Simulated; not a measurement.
A relaxation computed with an electronic-structure code, from input to last step.

```yaml
crystal:
  lattice:
    - [5.1806566492, 0.0, 0.0]
    - [0.0, 5.1806566492, 0.0]
    - [0.0, 0.0, 5.1806566492]
  atoms:
    - { symbol: Zr, position: [0.0, 0.0, 0.0] }
    - { symbol: Zr, position: [0.5, 0.5, 0.5] }
    - { symbol: Ga, position: [0.0, 0.5, 0.25] }
    - { symbol: Ga, position: [0.0, 0.5, 0.75] }
    - { symbol: Ga, position: [0.25, 0.0, 0.5] }
    - { symbol: Ga, position: [0.75, 0.0, 0.5] }
    - { symbol: Ga, position: [0.5, 0.75, 0.0] }
    - { symbol: Ga, position: [0.5, 0.25, 0.0] }
basis:
  ecutwfc: 420
kpoints:
  mp_grid: { grid: [4, 4, 4] }
hamiltonian:
  xc: pbe
scf:
  occupations: { method: gaussian, width: 0.1 }
  lower_state_search: "off"
output:
  forces: true
  stress: true
  eigenvalues: true
relax:
  adjacent_minimum: "off"
  f_tol: 0.04
  max_steps: 70
  cell: { stress_tol: 0.4 }
```

```bash
dft run input.yaml --threads 1 --pin off --max-ram 2560MiB --backend cpu --events-out ev --progress --plain --runs-dir out
```

Computed with DFT PBE, scalar-relativistic, plane waves, PAW.

Of 5 frames 5 are shown, positions in Å and forces in eV/Å; the SCF threshold varies from step to step. Steps run on the plane waves of an earlier cell, with a Pulay correction in the pressure. The basis is chosen afresh for the last frame, the zero of the energies, and at times for earlier ones too; energy and pressure step there, also at an unchanged geometry.

```xyz
8
Lattice="5.1807 0.0000 0.0000 0.0000 5.1807 0.0000 0.0000 0.0000 5.1807" Properties=species:S:1:pos:R:3:forces:R:3 pbc="T T T" step=1 free_energy_over_end_meV_per_atom=17.01 pressure_GPa=5.62
Zr    0.0000    0.0000    0.0000    0.0000    0.0000    0.0000
Zr    2.5903    2.5903    2.5903    0.0000    0.0000    0.0000
Ga    0.0000    2.5903    1.2952    0.0000    0.0000    0.0000
Ga    0.0000    2.5903    3.8855    0.0000    0.0000    0.0000
Ga    1.2952    0.0000    2.5903    0.0000    0.0000    0.0000
Ga    3.8855    0.0000    2.5903    0.0000    0.0000    0.0000
Ga    2.5903    3.8855    0.0000    0.0000    0.0000    0.0000
Ga    2.5903    1.2952    0.0000    0.0000    0.0000    0.0000
8
Lattice="5.3657 0.0000 0.0000 0.0000 5.3657 0.0000 0.0000 0.0000 5.3657" Properties=species:S:1:pos:R:3:forces:R:3 pbc="T T T" step=2 free_energy_over_end_meV_per_atom=11.42 pressure_GPa=-3.70
Zr    0.0000    0.0000    0.0000    0.0000    0.0000    0.0000
Zr    2.6828    2.6828    2.6828    0.0000    0.0000    0.0000
Ga    0.0000    2.6828    1.3414    0.0000    0.0000    0.0000
Ga    0.0000    2.6828    4.0243    0.0000    0.0000    0.0000
Ga    1.3414    0.0000    2.6828    0.0000    0.0000    0.0000
Ga    4.0243    0.0000    2.6828    0.0000    0.0000    0.0000
Ga    2.6828    4.0243    0.0000    0.0000    0.0000    0.0000
Ga    2.6828    1.3414    0.0000    0.0000    0.0000    0.0000
8
Lattice="5.2891 0.0000 0.0000 0.0000 5.2891 0.0000 0.0000 0.0000 5.2891" Properties=species:S:1:pos:R:3:forces:R:3 pbc="T T T" step=3 free_energy_over_end_meV_per_atom=0.42 pressure_GPa=-0.41
Zr    0.0000    0.0000    0.0000    0.0000    0.0000    0.0000
Zr    2.6445    2.6445    2.6445    0.0000    0.0000    0.0000
Ga    0.0000    2.6445    1.3223    0.0000    0.0000    0.0000
Ga    0.0000    2.6445    3.9668    0.0000    0.0000    0.0000
Ga    1.3223    0.0000    2.6445    0.0000    0.0000    0.0000
Ga    3.9668    0.0000    2.6445    0.0000    0.0000    0.0000
Ga    2.6445    3.9668    0.0000    0.0000    0.0000    0.0000
Ga    2.6445    1.3223    0.0000    0.0000    0.0000    0.0000
8
Lattice="5.2808 0.0000 0.0000 0.0000 5.2808 0.0000 0.0000 0.0000 5.2808" Properties=species:S:1:pos:R:3:forces:R:3 pbc="T T T" step=4 free_energy_over_end_meV_per_atom=0.28 pressure_GPa=-0.01
Zr    0.0000    0.0000    0.0000    0.0000    0.0000    0.0000
Zr    2.6404    2.6404    2.6404    0.0000    0.0000    0.0000
Ga    0.0000    2.6404    1.3202    0.0000    0.0000    0.0000
Ga    0.0000    2.6404    3.9606    0.0000    0.0000    0.0000
Ga    1.3202    0.0000    2.6404    0.0000    0.0000    0.0000
Ga    3.9606    0.0000    2.6404    0.0000    0.0000    0.0000
Ga    2.6404    3.9606    0.0000    0.0000    0.0000    0.0000
Ga    2.6404    1.3202    0.0000    0.0000    0.0000    0.0000
8
Lattice="5.2808 0.0000 0.0000 0.0000 5.2808 0.0000 0.0000 0.0000 5.2808" Properties=species:S:1:pos:R:3:forces:R:3 pbc="T T T" step=5 free_energy_over_end_meV_per_atom=0.00 pressure_GPa=-0.02
Zr    0.0000    0.0000    0.0000    0.0000    0.0000    0.0000
Zr    2.6404    2.6404    2.6404    0.0000    0.0000    0.0000
Ga    0.0000    2.6404    1.3202    0.0000    0.0000    0.0000
Ga    0.0000    2.6404    3.9606    0.0000    0.0000    0.0000
Ga    1.3202    0.0000    2.6404    0.0000    0.0000    0.0000
Ga    3.9606    0.0000    2.6404    0.0000    0.0000    0.0000
Ga    2.6404    3.9606    0.0000    0.0000    0.0000    0.0000
Ga    2.6404    1.3202    0.0000    0.0000    0.0000    0.0000
```

The start puts this composition into another compound's structure type, which needn't suit it. At the end the space group is Pm-3n (tolerance 0.05 Å).

It took 34 s on 1 thread of Arm Neoverse V2 (shared host), peak memory 0.43 GiB.

The k mesh is coarse.